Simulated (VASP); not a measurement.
CsI in VASP 6.6.1, single-point calculation

INCAR

```
NELM = 58
NELECT = 17
ENCUT = 520
NBANDS = 15
IBRION = -1
NSW = 0
ISIF = 2
LREAL = .FALSE.
LWAVE = .FALSE.
LCHARG = .FALSE.
ISMEAR = -1
LASPH = .TRUE.
SIGMA = 0.02
GGA = PE
PREC = Accurate
EDIFF = 1E-6
```

KPOINTS

```
KPOINTS created by Atomic Simulation Environment
0
Gamma
6 6 6
0 0 0
```

POSCAR

```
Cs I
 1.0000000000000000
     4.6081396953655354    0.0000000000000000   -0.0000000000000000
     0.0000000000000000    4.6081396953655354   -0.0000000000000000
    -0.0000000000000000   -0.0000000000000000    4.6081396953655354
 Cs  I
   1   1
Cartesian
  0.0000000000000000  0.0000000000000000 -0.0000000000000000
  2.3040698476827677  2.3040698476827677  2.3040698476827677
```

The recommended PBE PAW datasets give the neutral cell 16 valence electrons.

Command

```
mpirun -np 1 vasp_std
```

Task: Predict the outcome of this run.

Result: It converged. Results: pressure 11.2 GPa.

OSZICAR

```
N       E                     dE             d eps       ncg     rms          rms(c)
DAV:   1     0.933294518069E+02    0.93329E+02   -0.63046E+03   600   0.901E+02
DAV:   2     0.704068718931E+01   -0.86289E+02   -0.81312E+02   867   0.149E+02
DAV:   3    -0.247256538179E+00   -0.72879E+01   -0.72596E+01   810   0.469E+01
DAV:   4    -0.342604408529E+00   -0.95348E-01   -0.95129E-01   763   0.651E+00
DAV:   5    -0.343387327572E+00   -0.78292E-03   -0.78291E-03   826   0.569E-01    0.474E+00
DAV:   6    -0.397321680840E+00   -0.53934E-01   -0.30721E-01   621   0.239E+00    0.222E+00
DAV:   7    -0.391394706206E+00    0.59270E-02   -0.38163E-02   684   0.915E-01    0.798E-01
DAV:   8    -0.391311588382E+00    0.83118E-04   -0.39285E-03   796   0.314E-01    0.220E-01
DAV:   9    -0.391523783924E+00   -0.21220E-03   -0.33151E-04   766   0.101E-01    0.448E-02
DAV:  10    -0.391597821526E+00   -0.74038E-04   -0.75204E-05   684   0.532E-02    0.185E-02
DAV:  11    -0.391602144375E+00   -0.43228E-05   -0.50092E-06   803   0.127E-02    0.426E-03
DAV:  12    -0.391601616294E+00    0.52808E-06   -0.13103E-06   517   0.588E-03
   1 F= -.39160162E+00 E0= -.38926955E+00  d E =-.466414E-02
```

The cell is charged and sits in a uniform background.

On sound settings PBE gives a gap of 3.79 eV on its mesh and a pressure of 0.4 GPa for the intended cell.

The VASP run behind this (2 atoms in its input) took 19 s of wall time on one MPI rank of Intel Xeon Platinum 8488C. The host was shared with other jobs, which can slow a run.
